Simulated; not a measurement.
Al₃GaSb₄ (ordering on zincblende) by several functionals

All numbers come from an electronic-structure code. (Calculated; non-magnetic; the phase may be known or hypothetical.)

Structure: an ordered 8-atom cell of Al₃GaSb₄ on the zincblende lattice (P-43m), at its r2SCAN minimum. It is cubic, P-43m (No. 215); a = 6.167 Å in the conventional setting, 29.32 Å³ an atom. Al is surrounded by 4 Sb at 2.67 Å; Sb is surrounded by 1 Ga at 2.67 Å and 3 Al at 2.67 Å; Ga is surrounded by 4 Sb at 2.67 Å.

```cif
data_structure
_symmetry_space_group_name_H-M 'P-43m'
_symmetry_Int_Tables_number 215
_cell_length_a 6.1673
_cell_length_b 6.1673
_cell_length_c 6.1673
_cell_angle_alpha 90.000
_cell_angle_beta 90.000
_cell_angle_gamma 90.000
_cell_volume 234.57
loop_
_atom_site_label
_atom_site_type_symbol
_atom_site_symmetry_multiplicity
_atom_site_Wyckoff_symbol
_atom_site_fract_x
_atom_site_fract_y
_atom_site_fract_z
_atom_site_occupancy
Al1 Al 3 d 0.50000 0.00000 0.00000 1
Sb1 Sb 4 e 0.74950 0.25050 0.25050 1
Ga1 Ga 1 b 0.50000 0.50000 0.50000 1
```

Relaxed lattice by functional, symmetry kept:
```csv
functional,k mesh,a (Å),volume (Å³/atom)
PBE,4×4×4,6.220,30.08
r2SCAN,4×4×4,6.167,29.32
```

Gaps on the r2SCAN cell, each the least over its mesh and the special points:
```
  level  k mesh  gap (eV)      kind  edges  least direct gap (eV)        rough cost
    PBE   4×4×4      0.47  indirect  Γ → R                   0.71   40 core-seconds
PBE+SOC   4×4×4      0.26  indirect  Γ → R                   0.50  2.1 core-minutes
 r2SCAN   4×4×4      0.76  indirect  Γ → R                   0.99   28 core-seconds
```
PBE, PBE+SOC: smearing of 0.02 eV; the others have fixed occupations.
Wave cutoffs: 420 eV, 500 eV (r2SCAN). Run but not listed, since they were read on a mesh alone, on too coarse a mesh, or into states of the vacuum: HSE06, PBE0.
Costs come from shared machines and give only the order; PBE's includes the band path. The runs had 4 threads of Arm Neoverse V1, on a shared host.

The r2SCAN gap is indirect, 0.76 eV (Γ to R), below the direct gap of 0.99 eV at Γ. Spin-orbit coupling changes the PBE gap by -0.205 eV, to 0.26 eV; at Γ the threefold valence level splits into a fourfold and a twofold level 0.68 eV apart, the fourfold one on top.

For gaps to 0.1 eV, spin-orbit coupling (up to 0.21 eV here) has to be included. All these functionals give a gap of the same kind, indirect.

r2SCAN (ground state on 4×4×4): The clamped-ion dielectric constant comes out as 11.36 in all directions. Born charges, averaged over directions: Al +1.77, Sb -1.84, Ga +2.02 e.

Only the levels marked +SOC include spin-orbit coupling.
